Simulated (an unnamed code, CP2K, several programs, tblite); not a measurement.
Energy against volume for MgZnO2, ordered on the zincblende lattice (P-4m2) with 4 atoms a cell, at fixed shape and fractional coordinates, computed by several methods (PBE and r2SCAN, where shown, with plane waves in the unnamed code); the cell shown is that of r2SCAN. With free coordinates or axes held, a curve is too stiff, and on another method's shape its minimum isn't the method's own volume. The symmetry is P-4m2 (No. 115, tetragonal); conventional cell a = 3.240 Å, c = 4.496 Å, 11.80 Å³ an atom. Around Mg lie 4 O at 1.96 Å; around O lie 2 Mg at 1.96 Å and 2 Zn at 1.98 Å; around Zn lie 4 O at 1.98 Å. Computed, not measured; no magnetism was allowed, and whether the structure is a known phase isn't checked. Energies count from each curve's lowest point; fits are third-order Birch-Murnaghan.

```
CELL_PARAMETERS angstrom
3.24023 0.00000 0.00000
0.00000 3.24023 0.00000
0.00000 0.00000 4.49646
ATOMIC_POSITIONS crystal
Mg 0.00000 0.00000 0.00000
O 0.00000 0.50000 0.24697
Zn 0.50000 0.50000 0.50000
O 0.50000 0.00000 0.75303
```

light PBE (260 eV, its own mesh), on the shape of the cell shown:

| V (Å³/atom) | E (meV/atom) |
| --- | --- |
| 10.858 | 82.98 |
| 11.330 | 14.14 |
| 11.802 | 12.11 |
| 12.274 | 0.96 |
| 12.746 | 0.00 |
| 13.218 | 14.16 |

The points scatter about a smooth fit, as a low cutoff and a light mesh can make them, so no fit is quoted.

PBE, on the shape of its own relaxed cell:
```csv
V (Å³/atom),E (meV/atom)
11.511,18.64
11.879,4.44
12.246,0.00
12.614,3.99
12.981,15.04
```
V₀ = 12.25 Å³ an atom and B₀ = 121 GPa.

GFN2-xTB (tblite), on the shape of the cell shown, as a cluster of 72 atoms at the zone centre:
```
V (Å³/atom)  E (meV/atom)
     10.386          0.00
     11.094         90.21
     11.802        181.89
     12.510        249.24
     13.218        341.23
```
This method gives a far smaller gap than DFT, or none.
The lowest point is an end point, so the minimum isn't bracketed.

Question: PBE/SZV (CP2K), on the shape of the cell shown, gives
```csv
V (Å³/atom),E (meV/atom)
10.386,218.47
11.094,93.25
11.802,25.81
12.510,0.00
13.218,5.92
```
What equilibrium volume and bulk modulus follow?

Answer: V₀ = 12.71 Å³ an atom and B₀ = 116 GPa.

Question: PBE/DZVP (CP2K), on the shape of the cell shown, gives

| V (Å³/atom) | E (meV/atom) |
| --- | --- |
| 10.386 | 180.54 |
| 11.094 | 70.93 |
| 11.802 | 15.77 |
| 12.510 | 0.00 |
| 13.218 | 14.57 |

What equilibrium volume and bulk modulus follow?

Answer: V₀ = 12.49 Å³ an atom and B₀ = 119 GPa.

Wall times, where recorded: PBE single point in the unnamed code (11 runs, 4 atoms), 0.45 to 1.8 s each on 2 threads. They ran on Arm Neoverse V2. The hosts were shared, so the times are rough. The unnamed code was a development build.
